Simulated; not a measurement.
# What a trial cell of Cd3Re relaxes into

Level of theory: DFT PBE, scalar-relativistic, plane waves, PAW. Cutoff 420 eV, Γ-centred k mesh, Gaussian smearing, no spin polarisation in the final step.

Cd3Re was placed on the ReO3 structure type (Pm-3m, No. 221), with Cd in place of O, at a guessed volume.

```yaml
crystal:
  lattice:
    - [4.77030, 0.00000, 0.00000]
    - [0.00000, 4.77030, 0.00000]
    - [0.00000, 0.00000, 4.77030]
  atoms:
    - { symbol: Cd, position: [0.50000, 0.00000, 0.00000] }
    - { symbol: Cd, position: [0.00000, 0.50000, 0.00000] }
    - { symbol: Cd, position: [0.00000, 0.00000, 0.50000] }
    - { symbol: Re, position: [0.00000, 0.00000, 0.00000] }
```

Cell and atoms relax at zero pressure; the relaxation can't lower the symmetry of the start. After a coarse first stage the cell is made exact in the group found at 0.06 Å.

Formation energies are uncorrected and refer to the elements' standard structures at the same level.

Q: Which crystal results?

A: It keeps Pm-3m (No. 221). The result has the ReO3 structure. Conventional cell: a = 5.321 Å. Cd is coordinated by 2 Re at 2.66 Å; around Re lie 6 Cd at 2.66 Å.

Space group Pm-3m (No. 221). a = 5.321 Å, b = 5.321 Å, c = 5.321 Å, α = 90.00°, β = 90.00°, γ = 90.00°
```tsv
atom	site	symmetry	x	y	z
Cd	3d	4/mm.m	0.5000	0.0000	0.0000
Re	1a	m-3m	0.0000	0.0000	0.0000
```

Q: What are its volume, energy, density and gap?

A: The volume per atom is 37.66 Å³. The density is 5.77 g/cm³, the energy over the elements is 1.29 eV/atom and the gap on the 10×10×10 mesh is 0 eV (a metal).

The final run used a 10×10×10 mesh on its 4-atom cell and 0.10 eV smearing. For metals, differences of a few meV/atom aren't resolved. Spin–orbit coupling is left out. A structure relaxed within its symmetry needn't be a true minimum.

Cost: 3 runs of about 0.84 core-minutes in all, on Intel Xeon 6975P-C (Granite Rapids) (shared hosts).